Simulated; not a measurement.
**Ti2C: what a guessed cell relaxes into**

Where does this trial cell of Ti2C go when cell and atoms are let free?

Computed with an electronic-structure code (DFT PBE, scalar-relativistic, plane waves, PAW, unless a step's input says otherwise).

## (1) The system as given

Symmetry: Pn-3m, No. 224, cubic system. Conventional cell: a = 4.629 Å, b = 4.629 Å, c = 4.629 Å, α = 90.00°, β = 90.00°, γ = 90.00°. Around Ti (site symmetry -3m) lie 2 C at 2.00 Å. Around C (site symmetry -43m) lie 4 Ti at 2.00 Å.

Structure file:

```xyz
6
Lattice="4.6293 0.0000 0.0000 0.0000 4.6293 0.0000 0.0000 0.0000 4.6293" Properties=species:S:1:pos:R:3 pbc="T T T"
Ti    1.1573    1.1573    1.1573
Ti    3.4720    3.4720    1.1573
Ti    3.4720    1.1573    3.4720
Ti    1.1573    3.4720    3.4720
C     0.0000    0.0000    0.0000
C     2.3147    2.3147    2.3147
```

Recipe of the guess: random cell by space group and Wyckoff sites (Pn-3m, No. 224). The dimensions are guesses.

## (2) The guess as it stands, on a coarse mesh

The input, input.yaml:

```yaml
crystal:
  lattice:
    - [4.62930114, 0.0, 0.0]
    - [0.0, 4.62930114, 0.0]
    - [0.0, 0.0, 4.62930114]
  atoms:
    - { symbol: Ti, position: [0.25, 0.25, 0.25] }
    - { symbol: Ti, position: [0.75, 0.75, 0.25] }
    - { symbol: Ti, position: [0.75, 0.25, 0.75] }
    - { symbol: Ti, position: [0.25, 0.75, 0.75] }
    - { symbol: C, position: [0.0, 0.0, 0.0] }
    - { symbol: C, position: [0.5, 0.5, 0.5] }
basis:
  ecutwfc: 420
kpoints:
  mp_grid: { grid: [4, 4, 4] }
hamiltonian:
  xc: pbe
scf:
  occupations: { method: gaussian, width: 0.1 }
  lower_state_search: "off"
output:
  forces: true
  stress: true
  eigenvalues: true
```

The run is started by

```bash
dft run input.yaml --threads 1 --pin off --max-ram 2560MiB --backend cpu --events-out ev --progress --plain --runs-dir out
```

The session goes on with these runs: a loose first relaxation; spin check on a coarse mesh; full relaxation.

**Question.** What will these runs give? Wanted: conventional cell; volume; energy over the elements; gap on the mesh.

As calculated:

| quantity | value |
| --- | --- |
| symmetry at the end (tolerance 0.05 Å) | space group Pn-3m (No. 224) |
| conventional cell | a = 4.562 Å, b = 4.562 Å, c = 4.562 Å, α = 90.00°, β = 90.00°, γ = 90.00° |
| volume | 15.83 Å³/atom |
| energy over the elements | +0.21 eV/atom |
| gap on the mesh | none (metal) |

**Reading.** The space group Pn-3m (No. 224) is kept, and the volume per atom shrinks by 4.3 % from the first guess. With a positive formation energy it can't be a ground state. No finished test with a distortion of lower symmetry is shown, so the end may be a saddle point. Other magnetic orders were not searched.

Wall-clock times with 6 atoms in the input, where recorded: PBE single point (2 runs), 3.7 to 12 s each; PBE cell relaxation (2 runs), 15 to 21 s each. They ran on one thread of Intel Xeon Platinum 8259CL (Skylake/Cascade Lake). This isn't a like-for-like benchmark. The hosts were shared, and the program was a development build.
